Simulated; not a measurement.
## LiBr3: from a trial structure to a relaxed crystal

Computed with DFT PBE, scalar-relativistic, plane waves, PAW. Cutoff 420 eV, Γ-centred k mesh, Gaussian smearing, no spin polarisation in the final step.

The start puts LiBr3 on the BiF3 (D0_3) structure type (Fm-3m, No. 225), with Li in place of Bi, Br in place of F, at a guessed volume.

```xyz
4
Lattice="0.0000 3.8650 3.8650 3.8650 0.0000 3.8650 3.8650 3.8650 0.0000" Properties=species:S:1:pos:R:3 pbc="T T T"
Li    0.0000    0.0000    0.0000
Br    3.8650    3.8650    3.8650
Br    1.9325    1.9325    1.9325
Br    5.7975    5.7975    5.7975
```

Cell and atoms relax at zero pressure; the relaxation can't lower the symmetry of the start.

The zero of energy is the elements' standard structures at the same level; no fitted shifts are applied.

Task: What does it relax into?

Result: It keeps Fm-3m (No. 225). The result has the BiF3 (D0_3) structure. Conventional cell: a = 7.555 Å. Li has 8 Br at 3.27 Å and 6 Br at 3.78 Å; Br on Wyckoff site b (1 atom of the primitive cell) is coordinated by 8 Br at 3.27 Å and 6 Li at 3.78 Å; around Br on Wyckoff site c (2 atoms of the primitive cell) lie 4 Br at 3.27 Å, 4 Li at 3.27 Å and 6 Br at 3.78 Å.

Space group Fm-3m (No. 225). a = 7.555 Å, b = 7.555 Å, c = 7.555 Å, α = 90.00°, β = 90.00°, γ = 90.00°
```json
{"atom": "Li", "site": "4a", "symmetry": "m-3m", "x": "0.0000", "y": "0.0000", "z": "0.0000"}
{"atom": "Br", "site": "4b", "symmetry": "m-3m", "x": "0.5000", "y": "0.0000", "z": "0.0000"}
{"atom": "Br", "site": "8c", "symmetry": "-43m", "x": "0.2500", "y": "0.7500", "z": "0.7500"}
```

Task: What are its volume, energy, density and gap?

Result: The volume per atom is 26.95 Å³ and the density is 3.80 g/cm³. The energy over the elements is -0.18 eV/atom and the gap on the 10×10×10 mesh is 0 eV (a metal).

The final run used a 10×10×10 mesh on its 4-atom cell and 0.10 eV smearing. For metals, differences of a few meV/atom aren't resolved. A structure relaxed within its symmetry needn't be a true minimum. The steps took about 40 core-seconds in all.

Cost: 3 runs of about 0.68 core-minutes in all, on Arm Neoverse V2 (shared hosts).